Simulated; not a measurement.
# Relaxing LuN in the rocksalt type

First guess:

```xyz
2
Lattice="0.0000 2.2691 2.2691 2.2691 0.0000 2.2691 2.2691 2.2691 0.0000" Properties=species:S:1:pos:R:3 pbc="T T T"
Lu    0.0000    0.0000    0.0000
N     2.2691    2.2691    2.2691
```

Level of theory: DFT, PBE, PAW with the program's default frozen-core files, scalar-relativistic.

Cell and atoms relax within the symmetry of the start on a 12×12×12 k mesh with 0.05 eV Fermi–Dirac smearing.

The start is built from a prototype, known or not as a phase of this compound; the cutoff is 420 eV.

Spin–orbit coupling is left out, though it moves levels of the heavy atoms by tenths of an eV or more.

(1) What is the pressure of the first guess?

(2) What does it relax to?

(3) How much energy does the relaxation release?

Answers

(1) 32.8 GPa.

(2) a = 4.762 Å, b = 4.762 Å, c = 4.762 Å, α = 90.00°, β = 90.00°, γ = 90.00° (conventional cell), 13.49 Å³ per atom:
```
CELL_PARAMETERS angstrom
0.00000 2.38079 2.38079
2.38079 0.00000 2.38079
2.38079 2.38079 0.00000
ATOMIC_POSITIONS crystal
Lu 0.00000 0.00000 0.00000
N 0.50000 0.50000 0.50000
```

(3) 165 meV/atom.

The run behind this (2 atoms in its input) took 15 s of wall time on one thread (processor not recorded). The program was a development build.
